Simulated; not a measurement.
This is a band-structure calculation with a plane-wave code on ZrTi3O8 on the sites of tetragonal HfO2 (it has left that coordination); the level of theory is PBE. Cell and atoms come from a relaxation with r2SCAN.

```yaml
crystal:
  lattice:
    - [3.7033150661, 0.0, 0.0]
    - [0.0, 6.3358515535, 0.0]
    - [0.0, 0.0, 5.5815963284]
  atoms:
    - { symbol: Zr, position: [0.5, 0.0, 0.521071482] }
    - { symbol: Ti, position: [0.0, 0.7492129133, -0.0419115828] }
    - { symbol: O, position: [0.5, 0.722369017, 0.3588741942] }
    - { symbol: O, position: [0.0, 0.0, 0.1440934243] }
    - { symbol: O, position: [0.0, 0.0, 0.6775464059] }
    - { symbol: O, position: [0.5, 0.7513259417, 0.8398640699] }
    - { symbol: Ti, position: [0.5, 0.5, 0.5583314626] }
    - { symbol: Ti, position: [0.0, 0.2507870867, -0.0419115828] }
    - { symbol: O, position: [0.5, 0.277630983, 0.3588741942] }
    - { symbol: O, position: [0.0, 0.5, 0.1158644007] }
    - { symbol: O, position: [0.0, 0.5, 0.669439462] }
    - { symbol: O, position: [0.5, 0.2486740583, 0.8398640699] }
kpoints:
  mp_grid: { grid: [8, 4, 6] }
  band_path:
    path:
      - [[0.0, 0.0, 0.0], [0.5, 9.299805956845e-34, -3.183109149143e-34], [0.5, 0.5, -5.910227647455e-18], [3.115011004003e-50, 0.5, -5.910227647455e-18], [0.0, 0.0, 0.0], [5.289236584329e-51, -7.873146274805e-34, 0.5], [0.5, 6.839874718696e-34, 0.5], [0.5, 0.5, 0.5], [3.251379436563e-50, 0.5, 0.5], [5.289236584329e-51, -7.873146274805e-34, 0.5]]
      - [[0.5, 9.299805956845e-34, -3.183109149143e-34], [0.5, 6.839874718696e-34, 0.5]]
      - [[3.115011004003e-50, 0.5, -5.910227647455e-18], [3.251379436563e-50, 0.5, 0.5]]
      - [[0.5, 0.5, -5.910227647455e-18], [0.5, 0.5, 0.5]]
    npoints: 10
hamiltonian:
  xc: pbe
scf:
  occupations: { method: fermi_dirac, width: 0.02 }
  n_extra_bands: 7
output:
  forces: true
  stress: true
  eigenvalues: true
```

In the abridged output below, numbers in square brackets stand for lines, or ends of lines, that were taken out.
```
scf.n_extra_bands = 7 over 48 filled bands (N_el = 96.0): the run solves 55 bands
Pseudopotential: Zr, paw, valence charge 12, recommended cutoff 420 eV (normal)
Pseudopotential: Ti, paw, valence charge 12, recommended cutoff 420 eV (normal)
Pseudopotential: O, paw, valence charge 6, recommended cutoff 420 eV (normal)
Functional definition: PBE
Crystal: 12 atoms, lattice volume = 130.965 Å³
Basis set: ecut = 420 eV, 2571 PW (Γ)
[1]
SCF 1 converged in 9 iterations: F = -16239.008907 eV  dr2 = 5.66e-8
Free energy (F): -16239.008907 eV
[2]
--- Per-component energies (eV) ---
  E_band       = -685.246186
  E_kinetic    = 2559.912459
  E_local      = -6080.547276
  E_nonlocal   = 469.176059
  E_hartree    = 2275.270021
  E_xc         = -1050.805068
  E_vxc        = -1318.420605
  E_paw        = -7353.253193
  E_vpaw       = -865.921404
  E_ewald      = -7058.782122
--- Forces (eV/Å), atoms counted from 1 ---
[3]
--- Stress (GPa, compression-positive) ---
        4.449460       0.000000       0.000000
        0.000000       4.959673       0.000000
        0.000000       0.000000       4.736548
  P = ⅓ Tr σ = 4.7152 GPa (47.152 kbar)
--- Band table (eV; the first three rows and the last of 60) ---
[4]
```

The rows of the band table are 0: (0, 0, 0) = Γ, 1: (0, 0, 1/6), 2: (0, 0, 1/3), 59: (-1/2, -1/2, -1/2) = R.

Question: Fill in the blanks. They hold the Fermi energy and the band table, the forces, the symmetry found.

Answer:
```
[1]
Symmetry: 4 space group operations
Space group: Pmm2 (ITA 25)
[2]
Fermi energy:    10.266394 eV
[3]
  atom   1  Zr      0.00000      0.00000      0.05119
  atom   2  Ti      0.00000      0.05576    -0.03996
  atom   3  O       0.00000      0.07249    -0.16907
  atom   4  O       0.00000      0.00000      0.11590
  atom   5  O       0.00000      0.00000    -0.06136
  atom   6  O       0.00000      0.03745      0.02206
  atom   7  Ti      0.00000      0.00000      0.12328
  atom   8  Ti      0.00000    -0.05576    -0.03996
  atom   9  O       0.00000    -0.07249    -0.16907
  atom  10  O       0.00000      0.00000      0.18484
  atom  11  O       0.00000      0.00000    -0.03979
  atom  12  O       0.00000    -0.03745      0.02206
[4]
  k-point 0: bands = […, 7.6566, 8.2410, 8.4288, 8.4605, 8.6432, 8.7279, 11.6773, 12.0823, 12.6434, 12.6595, …]
  k-point 1: bands = […, 7.6738, 8.0916, 8.2660, 8.4442, 8.6207, 8.7274, 11.6809, 12.0727, 12.6091, 12.6771, …]
  k-point 2: bands = […, 7.6893, 7.8295, 8.0499, 8.4154, 8.5677, 8.7238, 11.6881, 12.0540, 12.5424, 12.7164, …]
  k-point 59: bands = […, 7.5154, 7.6879, 7.9962, 8.1324, 8.4041, 8.4473, 12.0690, 12.0872, 12.1593, 12.3896, …]
```
Only the leading digits can be foreseen; the rest is this run's record.

With PBE the valence top lies at Z–U (0.70 of the way from Z) and the conduction bottom at Γ, 2.81 eV higher; the smallest vertical gap, at Γ, is 2.95 eV. The lowest empty level at Z lies only 14 meV higher, so the place of the conduction bottom isn't settled. Edges are sought over the mesh and the listed points. With the atoms held, the mean pressure is +4.72 GPa (compression positive). The largest force is 0.18 eV/Å.

It took 9 s on 1 × NVIDIA H100 80GB HBM3 with 2 threads of AMD EPYC 7R13 Processor (Zen 3) (shared host), load about 1.3 per core; peak host memory 1.2 GiB.

Simulation only: spin-unpolarised, and no claim that this is the phase found in nature.

Spin-orbit coupling is left out.
